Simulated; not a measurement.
## Fe started on a Sr site in cubic perovskite SrTiO3, 40 atoms, charge 0

All numbers come from an electronic-structure code (PAW, plane waves, no spin–orbit coupling) at the single k point (¼, ¼, ¼) without its symmetry partners. The atoms were relaxed with PBEsol in a fixed cell; other functionals are single points on those atoms unless said otherwise. The valence top and gap of the host come from its small cell on a dense mesh, with the band extrema sought between the mesh points, lined up by the mean potential, PBEsol gap 1.85 eV, HSE06 gap 3.37 eV.

Relaxed structure:

```
Sr Fe Ti O
1.0
     7.78282    0.00000    0.00000
     0.00000    7.78282    0.00000
     0.00000    0.00000    7.78282
Sr Fe Ti O
7 1 8 24
Direct
  0.99710 0.99333 0.99408
  0.99809 0.99074 0.50745
  0.99810 0.50671 0.99142
  0.99243 0.51075 0.51147
  0.49562 0.99197 0.99263
  0.49626 0.99144 0.50584
  0.49623 0.50520 0.99211
  0.50028 0.38694 0.38758
  0.24273 0.24458 0.24529
  0.24684 0.25212 0.74394
  0.24680 0.74322 0.25281
  0.24902 0.74449 0.74516
  0.75897 0.24381 0.24453
  0.73453 0.25228 0.74781
  0.73450 0.74709 0.25298
  0.74319 0.74510 0.74579
  0.21880 0.25850 0.00531
  0.31344 0.26576 0.50241
  0.25661 0.75273 0.00941
  0.24068 0.76096 0.50630
  0.78667 0.25755 0.00494
  0.69279 0.26483 0.50044
  0.74887 0.75250 0.00978
  0.76367 0.76084 0.50614
  0.00236 0.28690 0.28767
  0.00581 0.25003 0.70818
  0.00578 0.70744 0.25073
  0.00234 0.76204 0.76277
  0.50226 0.21880 0.21956
  0.50319 0.25536 0.79669
  0.50316 0.79596 0.25604
  0.50208 0.75750 0.75820
  0.21878 0.00457 0.25916
  0.25662 0.00869 0.75352
  0.31336 0.50167 0.26652
  0.24072 0.50559 0.76159
  0.78665 0.00421 0.25834
  0.74886 0.00906 0.75319
  0.69281 0.49972 0.26553
  0.76363 0.50542 0.76158
```

Chemical potentials μ are those of reference phases of the elements at zero temperature by the same functional (the usual solids, diamond for C, grey Sn, and the molecules H2, N2, O2, F2, Cl2, Br2 and S8).

```
functional  E(defect) − E(host) − Σ nμ + q·E_VBM (eV)  monopole (eV)  alignment (eV)  formation energy at E_F = VBM (eV)  moment (μB)            wall time, shared host
    PBEsol                                       6.64           0.00            0.00                                6.64  0 (no spin)  53 s on NVIDIA H100 (relaxation)
```

Problem. Estimate the formation energy and moment that HSE06 gives on these atoms.

Solution. 6.39 eV at E_F = VBM, moment 0 (no spin).

HSE06 one-electron levels near the gap (the ten most localised at most), from the host's valence top:

```csv
level (eV),spin,filling,atoms sharing it,element of the atom with most weight
0.87,both,2.00,1.7,Fe
0.87,both,2.00,1.9,Fe
1.00,both,2.00,1.8,Fe
```

All elements are taken at their own reference at once; growth conditions shift these energies, within the limits that competing phases set.

The ideal cubic host may itself distort, and that gain is in these energies.

The runs had no spin; a d shell or close levels can favour a state with a moment.

One k point and a cell of this size can leave errors of several tenths of an eV in such numbers.
